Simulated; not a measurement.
Cu Kα1 powder pattern (kinematic, no thermal factors).
```json
{"2θ (°)": "19.04", "relative intensity": "12", "assignment": "1 1 1"}
{"2θ (°)": "22.02", "relative intensity": "20", "assignment": "2 0 0"}
{"2θ (°)": "31.33", "relative intensity": "100", "assignment": "2 2 0"}
{"2θ (°)": "36.92", "relative intensity": "11", "assignment": "3 1 1"}
{"2θ (°)": "38.62", "relative intensity": "23", "assignment": "2 2 2"}
{"2θ (°)": "44.90", "relative intensity": "32", "assignment": "4 0 0"}
{"2θ (°)": "49.18", "relative intensity": "7", "assignment": "3 3 1"}
{"2θ (°)": "50.55", "relative intensity": "12", "assignment": "4 2 0"}
{"2θ (°)": "55.77", "relative intensity": "40", "assignment": "4 2 2"}
{"2θ (°)": "59.48", "relative intensity": "3", "assignment": "5 1 1"}
{"2θ (°)": "65.37", "relative intensity": "20", "assignment": "4 4 0"}
{"2θ (°)": "68.78", "relative intensity": "2", "assignment": "5 3 1"}
{"2θ (°)": "69.89", "relative intensity": "6", "assignment": "6 0 0"}
{"2θ (°)": "74.28", "relative intensity": "19", "assignment": "6 2 0"}
{"2θ (°)": "77.51", "relative intensity": "1", "assignment": "5 3 3"}
{"2θ (°)": "78.58", "relative intensity": "7", "assignment": "6 2 2"}
{"2θ (°)": "82.82", "relative intensity": "6", "assignment": "4 4 4"}
{"2θ (°)": "85.96", "relative intensity": "1", "assignment": "7 1 1"}
{"2θ (°)": "87.01", "relative intensity": "3", "assignment": "6 4 0"}
```

The pattern is computed from a structure relaxed with the program, DFT PBE, scalar-relativistic, plane waves, PAW. No spin polarisation. Its elements are F, Hf, Te.

**Question.** Give the structure.

**Answer.** Hf2TeF6.
Space group Fm-3m (No. 225). a = 8.069 Å, b = 8.069 Å, c = 8.069 Å, α = 90.00°, β = 90.00°, γ = 90.00°
```tsv
atom	site	symmetry	x	y	z
Hf	8c	-43m	0.2500	0.7500	0.7500
Te	4a	m-3m	0.0000	0.0000	0.0000
F	24e	4m.m	0.2801	0.0000	0.0000
```

A pattern alone doesn't exclude other cells with like lines; this is the one computed.

The cell was found from a structure generator's guess, not taken from experiment.

Wall times with 9 atoms in the input, where recorded: PBE cell relaxation, 51 s; PBE single point, 88 s. They ran on one thread of Intel Xeon Platinum 8375C (Ice Lake). Launch command: `dft run input.yaml --threads 1 --pin off --max-ram 2048MiB --backend cpu --events-out ev --progress --plain --runs-dir out`. The times give a sense of scale, and aren't a controlled comparison. The hosts were shared, so the times are rough. The program was a development build.
